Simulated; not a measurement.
Theory: DFT PBE, scalar-relativistic, plane waves, PAW. Cutoff 420 eV, Γ-centred meshes of about 0.25 Å⁻¹ or finer for metals and 0.3 Å⁻¹ for insulators (2π included), Gaussian smearing. No spin polarisation.

A search over trial structures of Cd4S3 gave this relaxed cell.

```yaml
crystal:
  lattice:
    - [4.09938, 0.00000, 0.00000]
    - [-2.04969, 3.55016, 0.00000]
    - [0.00000, 0.00000, 12.71874]
  atoms:
    - { symbol: Cd, position: [0.00000, 0.00000, 0.55589] }
    - { symbol: Cd, position: [0.33333, 0.66667, 0.84569] }
    - { symbol: Cd, position: [0.33333, 0.66667, 0.28181] }
    - { symbol: Cd, position: [0.00000, 0.00000, 0.00565] }
    - { symbol: S, position: [0.33333, 0.66667, 0.48116] }
    - { symbol: S, position: [0.00000, 0.00000, 0.75585] }
    - { symbol: S, position: [0.00000, 0.00000, 0.20755] }
```

Wave vectors count in units of this cell's reciprocal vectors.

Problem. Is this structure dynamically stable?

Solution. No. The phonons on a 2×2×1 q mesh of the computed 7-atom cell go imaginary, to 47i cm⁻¹ at q = (0.00, -0.50, 0.00). With atoms moved at random and symmetry off, it falls by 51 meV/atom into Cm (No. 8). Conventional cell: a = 7.227 Å, b = 4.173 Å, c = 13.387 Å, β = 100.4°. Around Cd on its first site lie 4 S at 2.55–2.57 Å; Cd on its second site is surrounded by 3 S at 2.58 Å and 1 Cd at 2.77 Å; Cd on its third site is surrounded by 4 S at 2.54–2.57 Å; S on its first site is surrounded by 4 Cd at 2.54–2.57 Å; 3 more sites not described.

```cif
data_structure
_symmetry_space_group_name_H-M 'Cm'
_symmetry_Int_Tables_number 8
_cell_length_a 7.2273
_cell_length_b 4.1729
_cell_length_c 13.3866
_cell_angle_alpha 90.000
_cell_angle_beta 100.449
_cell_angle_gamma 90.000
_cell_volume 397.03
loop_
_atom_site_label
_atom_site_type_symbol
_atom_site_symmetry_multiplicity
_atom_site_Wyckoff_symbol
_atom_site_fract_x
_atom_site_fract_y
_atom_site_fract_z
_atom_site_occupancy
Cd1 Cd 2 a 0.48210 0.00000 0.55137 1
Cd2 Cd 2 a 0.23764 0.00000 0.81529 1
Cd3 Cd 2 a 0.06111 0.00000 0.29071 1
Cd4 Cd 2 a 0.80677 0.50000 0.02550 1
S1 S 2 a 0.12606 0.00000 0.48380 1
S2 S 2 a 0.54724 0.00000 0.74473 1
S3 S 2 a 0.87146 0.50000 0.22220 1
```

Wall-clock times, where recorded: PBE cell relaxation (2 runs, 7 atoms), 3.5 to 7.4 min each on one thread; PBE phonon run, 36 min on 3 threads. They ran on Arm Neoverse V2. Launch command of the longest: `dft run input.yaml --threads 3 --pin off --max-ram 7680MiB --backend cpu --events-out ev --progress --plain --runs-dir out`. The times give a sense of scale, and aren't a controlled comparison. The hosts were shared, so the times are rough. The program was a development build.
